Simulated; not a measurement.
# MgCN2: the cost of one run

Computed with an electronic-structure code (DFT PBEsol, scalar-relativistic, plane waves, PAW, unless a step's input says otherwise).

17 further runs of the same task are left out: 1 that didn't finish, 16 set aside as unsound or not needed.

## Step 1: The structure to begin with

Symmetry: R-3m, No. 166, trigonal system. The conventional cell has a = 3.262 Å, b = 3.262 Å, c = 14.146 Å, α = 90.00°, β = 90.00°, γ = 120.00°. Mg (site symmetry -3m) is surrounded by 6 N at 2.20 Å. Around C (site symmetry -3m) lie 2 N at 1.23 Å. Around N (site symmetry 3m) lie 1 C at 1.23 Å.

Coordinates:

```
CELL_PARAMETERS angstrom
1.63077 0.94153 4.71540
-1.63077 0.94153 4.71540
0.00000 -1.88305 4.71540
ATOMIC_POSITIONS crystal
Mg 0.00000 0.00000 0.00000
C 0.50000 0.50000 0.50000
N 0.41310 0.41310 0.41310
N 0.58690 0.58690 0.58690
```

It goes back to an entry of the Materials Project, which need not be the stable form.

It is the result of an earlier relaxation at this level (volume 10.86 Å³/atom; gap on the mesh: 3.78 eV).

## Step 2: The scan

The energy is mapped over volume and the cell's shape.

First coordinate, volume per atom: 7 values from 9.56 to 12.16 Å³. Second coordinate, c/a of the conventional cell: 7 values from 3.616 to 5.203.

Nothing else is relaxed (fractional coordinates fixed). Energies count from the relaxed crystal. Points are written as (first, second).

## Step 3: Point (9.56 Å³, 4.337)

input.yaml

```yaml
crystal:
  lattice:
    - [1.562745895, 0.9022517632, 4.5187074039]
    - [-1.562745895, 0.9022517632, 4.5187074039]
    - [0.0, -1.8045035264, 4.5187074039]
  atoms:
    - { symbol: Mg, position: [0.0, 0.0, 0.0] }
    - { symbol: C, position: [0.5, 0.5, 0.5] }
    - { symbol: "N", position: [0.4131014347, 0.4131014347, 0.4131014347] }
    - { symbol: "N", position: [0.5868985653, 0.5868985653, 0.5868985653] }
basis:
  ecutwfc: 520.0
kpoints:
  mp_grid: { grid: [9, 9, 9] }
hamiltonian:
  xc: pbesol
scf:
  occupations: { method: gaussian, width: 0.05 }
output:
  forces: true
  stress: true
  eigenvalues: true
```

Launch:

```sh
$ dft run input.yaml --threads 1 --pin off --max-ram 2048MiB --backend cpu --events-out ev --progress --plain --runs-dir out
```

**Question.** How long does this run take on 1 thread of Arm Neoverse V2, shared host, and how much memory does it need?

About 3.2 s, with a peak of 0.34 GiB.
